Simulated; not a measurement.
B₂O: from a trial structure to a relaxed crystal

All numbers below come from DFT PBE, scalar-relativistic, plane waves, PAW. Cutoff 420 eV, Γ-centred k mesh, Gaussian smearing, no spin polarisation in the final step.

B₂O was placed on the sites of a reported Ti2Pd cell (I4/mmm, No. 139), with O in place of Pd, B in place of Ti, at a guessed volume.

```yaml
crystal:
  lattice:
    - [-1.19919, 1.19919, 3.90184]
    - [1.19919, -1.19919, 3.90184]
    - [1.19919, 1.19919, -3.90184]
  atoms:
    - { symbol: B, position: [0.34000, 0.34000, 0.00000] }
    - { symbol: B, position: [0.66000, 0.66000, 0.00000] }
    - { symbol: O, position: [0.00000, 0.00000, 0.00000] }
```

Cell and atoms relax at zero pressure; the relaxation can't lower the symmetry of the start. After a coarse first stage the cell is made exact in the group found at 0.06 Å.

The zero of energy is the elements' standard structures at the same level (O₂ as a molecule); no fitted shifts are applied.

(1) Describe the relaxed structure.

(2) What are its volume, energy, density and gap?

Answers

(1) It keeps I4/mmm (No. 139). The result has the MoSi2 (C11b) structure. Conventional cell: a = 2.315 Å, c = 7.253 Å. Around B lie 4 B at 1.90 Å, 4 O at 2.11 Å, 1 O at 2.30 Å and 4 B at 2.31 Å; O is coordinated by 8 B at 2.11 Å, 2 B at 2.30 Å and 4 O at 2.31 Å.

```xyz
3
Lattice="-1.1573 1.1573 3.6266 1.1573 -1.1573 3.6266 1.1573 1.1573 -3.6266" Properties=species:S:1:pos:R:3 pbc="T T T"
B     0.0000    0.0000    2.2991
B     0.0000    0.0000    4.9542
O     0.0000    0.0000    0.0000
```

(2) The volume per atom is 6.5 Å³. The density is 3.2 g/cm³ and the energy over the elements is 1.29 eV/atom. The gap on the 28×28×28 mesh is 0 eV (a metal).

The final run used a 28×28×28 mesh on its 3-atom cell and 0.10 eV smearing. For metals, differences of a few meV/atom aren't resolved. No dispersion correction is applied, so the spacing between layers, chains or molecules is poorly fixed, and with it the volume and density. A structure relaxed within its symmetry needn't be a true minimum.

Cost: 3 runs of about 1.3 core-minutes in all, on Intel Xeon 6975P-C (Granite Rapids) (shared hosts).